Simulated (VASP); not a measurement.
# SnSe₂: excitons of finite momentum

SnSe₂, P-3m1 (no. 164), 3 atoms in the cell. PBE, G0W0 and BSE; PAW potentials Sn_d_GW, Se_GW (PBE set).

GW step before the BSE: G0W0.

## Input

INCAR.step1:
```
SYSTEM = SnSe2
PREC = Accurate
ENCUT = 260
ISMEAR = 0
SIGMA = 0.02
EDIFF = 1E-8
LASPH = .TRUE.
KPAR = 4
LWAVE = .TRUE.
LCHARG = .FALSE.
```

INCAR.step2, as INCAR.step1 but for:
```
- EDIFF = 1E-8
+ EDIFF = 1E-7
+ ALGO = Exact
+ NELM = 1
+ LOPTICS = .TRUE.
+ ISTART = 1
+ NBANDS = 103
+ NEDOS = 2000
```

INCAR.step3:
```
SYSTEM = SnSe2
PREC = Accurate
ENCUT = 260
ISMEAR = 0
SIGMA = 0.02
LASPH = .TRUE.
KPAR = 4
LWAVE = .TRUE.
LCHARG = .FALSE.
ALGO = EVGW0
NELMGW = 1
ISTART = 1
NBANDS = 103
ENCUTGW = 120
NOMEGA = 96
OMEGAMAX = 30
NBANDSGW = 33
PRECFOCK = Fast
```

INCAR.step4:
```
SYSTEM = SnSe2
PREC = Accurate
ENCUT = 260
ISMEAR = 0
SIGMA = 0.02
LASPH = .TRUE.
KPAR = 4
LWAVE = .FALSE.
LCHARG = .FALSE.
ALGO = BSE
NBANDS = 103
NBANDSO = 4
NBANDSV = 4
IBSE = 2
NBSEEIG = 4
ENCUTGW = 120
PRECFOCK = Fast
ANTIRES = 2
OMEGAMAX = 25
CSHIFT = 0.15
NOMEGA = 1000
ISTART = 1
KPOINT_BSE = 1
```

INCAR.step5, as INCAR.step4 but for:
```
- KPOINT_BSE = 1
+ KPOINT_BSE = 2
```

INCAR.step6 to INCAR.step11 change the same tag again: KPOINT_BSE = 3, 4, 5, 6, 7, 8.

KPOINTS:
```
k-points
0
Gamma
  4 4 2
```

POSCAR:
```
SnSe2
1.0
    3.8110000000      0.0000000000      0.0000000000
   -1.9055000000      3.3004228138      0.0000000000
    0.0000000000      0.0000000000      6.1360000000
Sn Se
1 2
Direct
    0.0000000000      0.0000000000      0.0000000000
    0.6666666667      0.3333333333      0.7510000000
    0.3333333333      0.6666666667      0.2490000000
```

Commands (each step's output is kept before the next begins):
```
cat potpaw_PBE.64/Sn_d_GW/POTCAR potpaw_PBE.64/Se_GW/POTCAR > POTCAR
cp INCAR.step1 INCAR
mpirun -np 4 vasp_std > vasp.out
cp INCAR.step2 INCAR
mpirun -np 4 vasp_std > vasp.out
cp INCAR.step3 INCAR
mpirun -np 4 vasp_std > vasp.out
cp INCAR.step4 INCAR
mpirun -np 4 vasp_std > vasp.out
cp INCAR.step5 INCAR
mpirun -np 4 vasp_std > vasp.out
cp INCAR.step6 INCAR
mpirun -np 4 vasp_std > vasp.out
cp INCAR.step7 INCAR
mpirun -np 4 vasp_std > vasp.out
cp INCAR.step8 INCAR
mpirun -np 4 vasp_std > vasp.out
cp INCAR.step9 INCAR
mpirun -np 4 vasp_std > vasp.out
cp INCAR.step10 INCAR
mpirun -np 4 vasp_std > vasp.out
cp INCAR.step11 INCAR
mpirun -np 4 vasp_std > vasp.out
```

## Result

- Direct quasiparticle gap on the mesh (eV): 1.78
- Direct Kohn-Sham gap on the mesh (eV): 1.08

One ground state, settings moved in the last step alone:

| Settings | q (reciprocal lattice) | ε at zero frequency | First excitation (eV) | First bright (eV) | Time (s) |
|---|---|---|---|---|---|
| q point 1 | 0.000 0.000 0.000 | 11.17 | 1.586 | 1.586 | 3 |
| q point 2 | 0.250 0.000 0.000 | 4.79 | 1.559 | 1.731 | 5 |
| q point 3 | 0.500 0.000 0.000 | 1.96 | 1.420 | 1.462 | 4 |
| q point 4 | 0.250 0.250 0.000 | 2.57 | 1.587 | 1.587 | 4 |
| q point 5 | 0.000 0.000 0.500 | 3.72 | 1.504 | 2.855 | 5 |
| q point 6 | 0.250 0.000 0.500 | 2.84 | 1.328 | 1.472 | 4 |
| q point 7 | 0.500 0.000 0.500 | 1.53 | 1.243 | 1.243 | 5 |
| q point 8 | 0.250 0.250 0.500 | 1.92 | 1.349 | 1.349 | 4 |

Make-up of the lowest excitation at q = 0 on this mesh:

| k point | From band | To band | Share |
|---|---|---|---|
| 0.000 0.000 0.000 | 13 | 14 | 1.00 |
| 0.500 0.000 0.000 | 10 | 14 | 0.00 |
| 0.000 -0.500 0.000 | 10 | 14 | 0.00 |
| -0.500 0.500 0.000 | 10 | 14 | 0.00 |
| 0.500 -0.250 0.000 | 11 | 14 | 0.00 |
| 0.250 0.250 0.000 | 11 | 14 | 0.00 |

Limits: The 4×4×2 mesh is coarse for a spectrum: peaks stand apart that a denser mesh merges, and ε at zero frequency comes out too high; spin-orbit coupling is left out, which can matter with atoms this heavy; bands, mesh and cutoff of the G0W0 step are small, so absolute energies aren't converged; the pairs hold 4 valence and 4 conduction bands, and what lies beyond is missing from ε; ε and the spectrum are means over the tensor's diagonal, which can differ by direction here; on so coarse a mesh the pull between electron and hole comes out too strong, so excitations lie too far below the gap.

VASP 6.6.1 took 97 s on 4 cores (Intel Xeon Platinum 8559C (Emerald Rapids)), a shared host.
